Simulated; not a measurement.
The elements of this relaxed trial crystal are hidden behind letters.

```
lattice vectors (Å)
   4.7494    0.0000    0.0000
  -2.3747    4.1131    0.0000
   0.0000    0.0000    5.7608
fractional positions
X 0.0000 0.0000 0.8487
Z 0.3333 0.6667 0.0938
Z 0.6667 0.3333 0.0896
Z 0.6667 0.3333 0.5821
Z 0.0000 0.0000 0.2658
Q 0.1691 0.8309 0.5951
Q 0.1691 0.3381 0.5951
Q 0.6619 0.8309 0.5951
```

These are results of an electronic-structure code, DFT PBE, scalar-relativistic, plane waves, PAW, not measurements. Settings of the last relaxation (8-atom cell): 420 eV, 6×6×6 k points, Gaussian smearing of 0.10 eV, collinear spin.

- Space group: P3m1 (No. 156)
- Conventional cell: a = 4.749 Å, c = 5.761 Å
- Volume per atom: 14.07 Å³
- Density: 8.09 g/cm³
- Formation energy: −0.44 eV/atom
- Gap on the 6×6×6 mesh of the 8-atom cell: 0 eV (a metal)
- Net moment per atom: 0.29 μB

Energies are uncorrected and count from the elements' standard states at the same level.

**Question.** X is a d-block element of period 4, Z is a d-block element of period 5 and Q is a p-block element of period 2. Which elements are they?

**Answer.** X = Zn, Z = Pd, Q = F, so the formula is ZnPd4F3. Density times volume gives a mean mass of 8.09 × 14.07/1.6605 = 68.5 u per atom, and this set has 68.5 u. Around Zn lie 3 F at 2.02 Å, 1 Pd at 2.40 Å and 9 Pd at 3.07–3.14 Å; around Pd on its first site lie 3 Pd at 2.74 Å, 3 Pd at 2.92 Å, 3 Zn at 3.08 Å and 6 F at 3.17–3.19 Å; around F lie 1 Zn at 2.02 Å, 4 F at 2.34–2.41 Å, 3 Pd at 2.35–2.38 Å and 2 Pd at 3.17–3.19 Å; 3 more sites not described. Other sets within the hints have nearly the same mass, so mass alone doesn't settle it; this one was computed.

The magnetic state reached may not be the lowest. A structure relaxed within its symmetry needn't be a true minimum. Another cell of the same search, in Cmmm, lies 61 meV/atom lower, so this cell isn't the stable form at this level.

Wall time of the runs with 8 atoms in the input, where recorded: PBE single point, 41 s; PBE cell relaxation (3 runs), 86 s to 4.6 min each. They ran on one thread of Intel Xeon 6975P-C (Granite Rapids). Launch command: `dft run input.yaml --threads 1 --pin off --max-ram 2560MiB --backend cpu --events-out ev --progress --plain --runs-dir out`. Each time covers all that its run computed. The hosts were shared, and the program was a development build.
